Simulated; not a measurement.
## BaTiO3 with Sc replacing Ba — gradients around a point defect

Defect: Sc replacing Ba, cell charge +1, 40 atoms; a supercell of BaTiO3 (cubic perovskite type, Pm-3m) built from a diffraction structure from the COD, with the ions relaxed around the defect (PBE).

Space group Pm-3m (No. 221); a = 8.0120 Å.

```
site  Wyckoff  site symmetry       x       y       z
  Sc       1a           m-3m  0.0000  0.0000  0.0000
 Ba2       3d         4/mm.m  0.0000  0.0000  0.5000
 Ba4       3c         4/mm.m  0.0000  0.5000  0.5000
 Ba8       1b           m-3m  0.5000  0.5000  0.5000
  Ti       8g            .3m  0.7524  0.7524  0.7524
 O17      12i           m.m2  0.0000  0.7606  0.7606
 O21      12j           m.m2  0.5000  0.7531  0.7531
```

One atom of each set is listed.

Method: Kohn–Sham DFT, r2SCAN, plane waves and PAW, scalar-relativistic, 500 eV cutoff, Γ-centred 3×3×3 k-points, Fermi–Dirac smearing 0.01 eV, cell charge +1.

C_Q = eQV_zz/h, which is 24.18 MHz for Q = 1 b and V_zz = 10²¹ V/m²; η = (V_xx − V_yy)/V_zz.

Moments used: Q(45Sc) = -220.0 mb; Q(17O) = -25.58 mb; Q(47Ti) = 302.0 mb; Q(137Ba) = 236.0 mb.

The last gradient column comes from a run on the pure host: its own cell of 5 atoms at the same lattice, r2SCAN, 8×8×8 k-points, ions relaxed with PBE. Small differences can come from the two k-meshes.

Task: What gradients do the nuclei at and around the defect feel?

Result: The run is not spin-polarised.

| site | atoms alike | distance (Å) | to the next image (Å) | V_zz (10²¹ V/m²) | η | C_Q (MHz) | V_zz (η) in the pure host |
| --- | --- | --- | --- | --- | --- | --- | --- |
| Sc | 1 | 0.00 | 8.01 | 0.00 | – | 0 | Ba 0.00 |
| O17 | 12 | 2.71 | 6.39 | -2.91 | 0.38 | 1.80 | 3.00 (0.00) |
| Ti | 8 | 3.44 | 6.65 | -0.77 | 0.00 | -5.65 | 0.00 |
| Ba2 | 3 | 4.01 | 4.01 | -1.83 | 0.00 | -10.4 | 0.00 |
| O21 | 12 | 4.89 | 4.89 | 2.87 | 0.16 | -1.77 | 3.00 (0.00) |
| Ba4 | 3 | 5.67 | 5.67 | -4.31 | 0.00 | -24.6 | 0.00 |
| Ba8 | 1 | 6.94 | 6.94 | 0.00 | – | 0 | 0.00 |

Against the pure host, among the host's own atoms, the gradient tensor moves most on Ba4 at 5.67 Å, by 4.31 along its most changed direction (V_zz from 0.00 to -4.31); on Ba8, the farthest listed (6.94 Å), it moves by 0.00. On O17 the largest value lies along another axis than in the host, so the two V_zz can't be compared directly.

The impurity has 12 O at 2.71 Å.

The defect repeats with the cell of 40 atoms, so it feels its images. Ba2, O21, Ba4 and Ba8 lie about as near to a second image as to the first, so V_zz and η there (zeros too) aren't those beside a lone defect. The relaxation keeps the site symmetry m-3m of the start, so the impurity can't leave its site; a start off the site could end lower. This high-symmetry form of BaTiO3 is unstable when cold, to polar off-centring of Ti. The symmetry of the cell holds that distortion back, wholly or in part, and it would change the field gradients, the more the larger the distortion. A uniform background compensates the cell's charge. Without spin–orbit coupling (the program notes it for Ba) the gradients can shift by some per cent, and by up to a factor of two, as the program warns.

The run took 2.1 min of wall time (2.1 min of CPU time) and 2.1 GiB at its peak, on 1 thread of Arm Neoverse V1 (aarch64; 8 cores open to the job, memory cap 3.0 GiB, no GPU), a shared host with a load of 0.8 a core.
